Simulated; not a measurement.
**Calculated Mo-97 nuclear quadrupole resonance for Mo3S4 under strain**

Cell: an entry of the Crystallography Open Database (COD), relaxed with PBE at fixed cell and then changed (z stretched by 1 %, ions relaxed).

```cif
data_structure
_symmetry_space_group_name_H-M 'P 1'
_symmetry_Int_Tables_number 1
_cell_length_a 6.4522
_cell_length_b 6.4522
_cell_length_c 6.4522
_cell_angle_alpha 90.949
_cell_angle_beta 90.949
_cell_angle_gamma 90.949
_cell_volume 268.49
loop_
_atom_site_label
_atom_site_type_symbol
_atom_site_fract_x
_atom_site_fract_y
_atom_site_fract_z
_atom_site_occupancy
Mo1 Mo 0.21258 0.40583 0.55212 1
Mo2 Mo 0.55212 0.21258 0.40583 1
Mo3 Mo 0.40583 0.55212 0.21258 1
Mo4 Mo 0.78742 0.59417 0.44788 1
Mo5 Mo 0.44788 0.78742 0.59417 1
Mo6 Mo 0.59417 0.44788 0.78742 1
S7 S 0.22207 0.22207 0.22207 1
S8 S 0.77793 0.77793 0.77793 1
S9 S 0.38850 0.13124 0.73564 1
S10 S 0.73564 0.38850 0.13124 1
S11 S 0.13124 0.73564 0.38850 1
S12 S 0.61150 0.86876 0.26436 1
S13 S 0.26436 0.61150 0.86876 1
S14 S 0.86876 0.26436 0.61150 1
```

Atoms are numbered from 1 in the order listed; like atoms form one site, named after its first atom.

Computed with an electronic-structure code: DFT, PBE, plane waves and PAW, scalar-relativistic, 420 eV cutoff, Γ-centred 6×6×6 k-points, Fermi–Dirac smearing 0.05 eV.

Mo-97: I = 5/2, Q = 255.0 mb (year-2017 value). Static lattice, zero field.

(1) Predict the zero-field Mo-97 lines of each site.

(2) And for ⁹⁵Mo (I = 5/2, Q = -22.00 mb) on Mo?

Answers

(1) For I = 5/2 and η = 0 the lines are 3|C_Q|/20 and twice that; η pulls their ratio below 2. At large η the states mix, and weaker lines appear at sums of the main ones; lines under 5 % of the strongest are left out.

```
site             atoms  V_zz (10²¹ V/m²)  C_Q (MHz)     η  line frequencies (MHz)
  Mo  1, 2, 3, 4, 5, 6              1.99       12.3  0.75        2.74, 3.38, 6.13
```

(2) C_Q scales with Q to -1.06 MHz, with lines at 0.236, 0.292, 0.528 MHz.

The run finds no gap above 0.1 eV (a metal, or nearly one), so the gradients can move by 10 % or more with the k-mesh. Without spin–orbit coupling (the program notes it for Mo) the gradients can shift by some per cent, and by up to a factor of two, as the program warns.

The relaxation (4 steps) took 60 s of wall time (3.6 min of CPU time) and 1.3 GiB at its peak, on 4 threads of Intel Xeon Platinum 8259CL CPU @ 2.50GHz (Skylake/Cascade Lake) (x86_64; 16 cores open to the job, memory cap 8.0 GiB, no GPU), a shared host with a load of 0.7 a core.
